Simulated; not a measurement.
Start of a relaxation of BeS:

Space group P6_3mc (No. 186). a = 3.175 Å, b = 3.175 Å, c = 5.146 Å, α = 90.00°, β = 90.00°, γ = 120.00°
```
atom  site  symmetry       x       y       z
  Be    2b       3m. 0.6667  0.3333  0.0613
   S    2b       3m. 0.6667  0.3333  0.4387
```

The calculation used DFT PBE, scalar-relativistic, plane waves, PAW. Cutoff 420 eV, Gaussian smearing, Γ-centred meshes. Cell and atoms relax first on a coarse mesh and then on a converged one. In between, the cell is made exact in the group found at 0.06 Å. The steps can't lower the symmetry of their start. No spin polarisation.

A guess keeps its type if space group and coordination stay and the shape of the cell changes little (axis ratios within about 15 %, angles within 6°); the volume may change.

Question: Does it keep its structure type, or change into something else?

Answer: It keeps its type. The symmetry stays P6_3mc (No. 186). The end has the wurtzite type. The volume per atom grows by 29.3 %, from 11.2 to 14.5 Å³. The shortest distance goes from 1.94 Å (Be–S) to 2.11 Å (Be–S). The ratio c/a of the conventional cell changes by a factor of 1.02. Counting neighbours within 15 % of an atom's shortest distance, the start has Be 4, S 4 and the end Be 4, S 4.

The last run used a 12×12×4 mesh (in the run's order of axes) for its 4-atom cell and Gaussian smearing of 0.02 eV. A later test with randomly moved atoms came back to the same energy, though modes that don't fit the test's cell weren't probed.

Wall time of the runs with 4 atoms in the input, where recorded: PBE single point, 1.4 s; PBE cell relaxation (2 runs), 8.8 to 16 s each. They ran on one thread of Intel Xeon Platinum 8259CL (Skylake/Cascade Lake). Launch command: `dft run input.yaml --threads 1 --pin off --max-ram 2048MiB --backend cpu --events-out ev --progress --plain --runs-dir out`. Each time covers all that its run computed. The hosts were shared with other jobs. The program was a development build.
